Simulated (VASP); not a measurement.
# GaSb: free-energy difference between two settings

GaSb, F-43m (no. 216), 8 atoms in the cell. PBE, thermodynamic integration between two settings; PAW potentials Sb, Ga (PBE set).

Temperature (K): 750; Time per coupling point (ps): 1; Difference taken: PBE less revPBE.

## Input

01/INCAR.step1:
```
PREC = Normal
ENCUT = 240
EDIFF = 1e-05
LREAL = .FALSE.
ALGO = Fast
NELMIN = 4
NELM = 100
ISYM = 0
ISMEAR = 0
SIGMA = 0.05
LWAVE = .FALSE.
LCHARG = .FALSE.
IBRION = 0
ISIF = 2
TEBEG = 750
POTIM = 3.0
RANDOM_SEED = 503294 0 0
MDALGO = 2
SMASS = 0
VCAIMAGES = 0.211325
NCORE_IN_IMAGE1 = 2
NSW = 333
GGA = PE
```

01/INCAR.step2:
```
PREC = Normal
ENCUT = 240
EDIFF = 1e-05
LREAL = .FALSE.
ALGO = Fast
NELMIN = 4
NELM = 100
ISYM = 0
ISMEAR = 0
SIGMA = 0.05
LWAVE = .FALSE.
LCHARG = .FALSE.
IBRION = 0
ISIF = 2
TEBEG = 750
POTIM = 3.0
RANDOM_SEED = 503294 0 0
MDALGO = 2
SMASS = 0
VCAIMAGES = 0.788675
NCORE_IN_IMAGE1 = 2
NSW = 333
GGA = PE
```

02/INCAR.step1:
```
PREC = Normal
ENCUT = 240
EDIFF = 1e-05
LREAL = .FALSE.
ALGO = Fast
NELMIN = 4
NELM = 100
ISYM = 0
ISMEAR = 0
SIGMA = 0.05
LWAVE = .FALSE.
LCHARG = .FALSE.
IBRION = 0
ISIF = 2
TEBEG = 750
POTIM = 3.0
RANDOM_SEED = 503294 0 0
MDALGO = 2
SMASS = 0
VCAIMAGES = 0.211325
NCORE_IN_IMAGE1 = 2
NSW = 333
GGA = RE
```

02/INCAR.step2:
```
PREC = Normal
ENCUT = 240
EDIFF = 1e-05
LREAL = .FALSE.
ALGO = Fast
NELMIN = 4
NELM = 100
ISYM = 0
ISMEAR = 0
SIGMA = 0.05
LWAVE = .FALSE.
LCHARG = .FALSE.
IBRION = 0
ISIF = 2
TEBEG = 750
POTIM = 3.0
RANDOM_SEED = 503294 0 0
MDALGO = 2
SMASS = 0
VCAIMAGES = 0.788675
NCORE_IN_IMAGE1 = 2
NSW = 333
GGA = RE
```

INCAR.step1:
```
SYSTEM = GaSb
PREC = Normal
ENCUT = 240
EDIFF = 1E-5
LREAL = .FALSE.
ALGO = Fast
NELMIN = 4
NELM = 100
ISYM = 0
ISMEAR = 0
SIGMA = 0.05
LWAVE = .FALSE.
LCHARG = .FALSE.
IBRION = 0
ISIF = 2
TEBEG = 750
POTIM = 3.0
RANDOM_SEED = 503294 0 0
MDALGO = 2
SMASS = 0
VCAIMAGES = 0.211325
NCORE_IN_IMAGE1 = 2
NSW = 333
```

INCAR.step2, as INCAR.step1 but for:
```
- VCAIMAGES = 0.211325
+ VCAIMAGES = 0.788675
```

01/KPOINTS:
```
k-points
0
Gamma
  2 2 2
```

02/KPOINTS:
```
k-points
0
Gamma
  2 2 2
```

KPOINTS:
```
k-points
0
Gamma
  2 2 2
```

01/POSCAR:
```
GaSb
1.0
    6.1180000000      0.0000000000      0.0000000000
    0.0000000000      6.1180000000      0.0000000000
    0.0000000000      0.0000000000      6.1180000000
Sb Ga
4 4
Direct
    0.2500000000      0.2500000000      0.2500000000
    0.2500000000      0.7500000000      0.7500000000
    0.7500000000      0.2500000000      0.7500000000
    0.7500000000      0.7500000000      0.2500000000
    0.0000000000      0.0000000000      0.0000000000
    0.0000000000      0.5000000000      0.5000000000
    0.5000000000      0.0000000000      0.5000000000
    0.5000000000      0.5000000000      0.0000000000
```

02/POSCAR:
```
GaSb
1.0
    6.1180000000      0.0000000000      0.0000000000
    0.0000000000      6.1180000000      0.0000000000
    0.0000000000      0.0000000000      6.1180000000
Sb Ga
4 4
Direct
    0.2500000000      0.2500000000      0.2500000000
    0.2500000000      0.7500000000      0.7500000000
    0.7500000000      0.2500000000      0.7500000000
    0.7500000000      0.7500000000      0.2500000000
    0.0000000000      0.0000000000      0.0000000000
    0.0000000000      0.5000000000      0.5000000000
    0.5000000000      0.0000000000      0.5000000000
    0.5000000000      0.5000000000      0.0000000000
```

Commands (each step's output is kept before the next begins):
```
cat potpaw_PBE.64/Sb/POTCAR potpaw_PBE.64/Ga/POTCAR > POTCAR
cp 01/INCAR.step1 01/INCAR
cp 02/INCAR.step1 02/INCAR
cp INCAR.step1 INCAR
mpirun -np 4 vasp_std > vasp.out
cp 01/INCAR.step2 01/INCAR
cp 02/INCAR.step2 02/INCAR
cp INCAR.step2 INCAR
mpirun -np 4 vasp_std > vasp.out
```

## Result

- Free-energy difference (meV/atom): -289.7
- Standard error (meV/atom): 0.1
- Energy difference of the perfect cell (meV/atom): -287.8
- Thermal part (meV/atom): -1.9

Integrand over the coupling parameter:

| Lambda | Weight | Integrand (meV/atom) | Standard error |
|---|---|---|---|
| 0.2113 | 0.5000 | -289.71 | 0.16 |
| 0.7887 | 0.5000 | -289.72 | 0.15 |

Limits: the two settings differ by a nearly constant energy here, so this case hardly tests the sampling.

VASP 6.6.1 took 471 s on 4 cores (Intel Xeon 6975P-C (Granite Rapids)), a shared host.
